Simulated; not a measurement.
Kick test of a cell of Si4NiPt3

The cell was found from a structure generator's guess, not taken from experiment.

The calculation used DFT PBE, scalar-relativistic, plane waves, PAW. Cutoff 420 eV; k points 8×8×8 on the computed 8-atom cell (Γ-centred); Gaussian smearing, width 0.10 eV; no spin polarisation.

The cell below (8 atoms, space group P4mm (No. 99)) is relaxed within its symmetry.

```cif
data_structure
_symmetry_space_group_name_H-M 'P 1'
_symmetry_Int_Tables_number 1
_cell_length_a 4.7847
_cell_length_b 4.7847
_cell_length_c 4.9429
_cell_angle_alpha 90.000
_cell_angle_beta 90.000
_cell_angle_gamma 90.007
_cell_volume 113.16
loop_
_atom_site_label
_atom_site_type_symbol
_atom_site_fract_x
_atom_site_fract_y
_atom_site_fract_z
_atom_site_occupancy
Si1 Si 0.00000 0.00000 0.14652 1
Si2 Si 0.50000 0.50000 0.17038 1
Si3 Si 0.50000 0.00000 0.83486 1
Si4 Si 0.00000 0.50000 0.83486 1
Ni1 Ni 0.00000 0.00000 0.67339 1
Pt1 Pt 0.50000 0.50000 0.68051 1
Pt2 Pt 0.50000 0.00000 0.32974 1
Pt3 Pt 0.00000 0.50000 0.32974 1
```

For the test it was strained at random (σ = 1.5 % a component), the atoms were moved at random (σ = 0.05 Å), and all was relaxed again on a coarse 4×4×4 mesh (in the run’s order of axes) with 0.20 eV smearing, with no symmetry imposed.

Spin–orbit coupling, which can matter for Pt, is left out. Trial moments died out on the coarse mesh, so the last step has no spin; another magnetic start might hold.

Question: Does it come back?

Answer: It returns, within 1 meV/atom of the unmoved cell on that mesh and with the same symmetry when read at 0.1 Å. No instability shows in this cell; modes of other wave vectors, which need another repeat, aren't tested.

Wall time of the runs with 8 atoms in the input, where recorded: PBE single point (2 runs), 5.9 to 28 s each; PBE cell relaxation (2 runs), 64 s to 3.2 min each. They ran on 4 threads of Intel Xeon at 2.5 GHz (Skylake/Cascade Lake). Launch command: `dft run input.yaml --threads 4 --pin off --max-ram 8192MiB --backend cpu --events-out ev --progress --plain --runs-dir out`. This isn't a like-for-like benchmark. The hosts were shared, so the times are rough. The program was a development build.
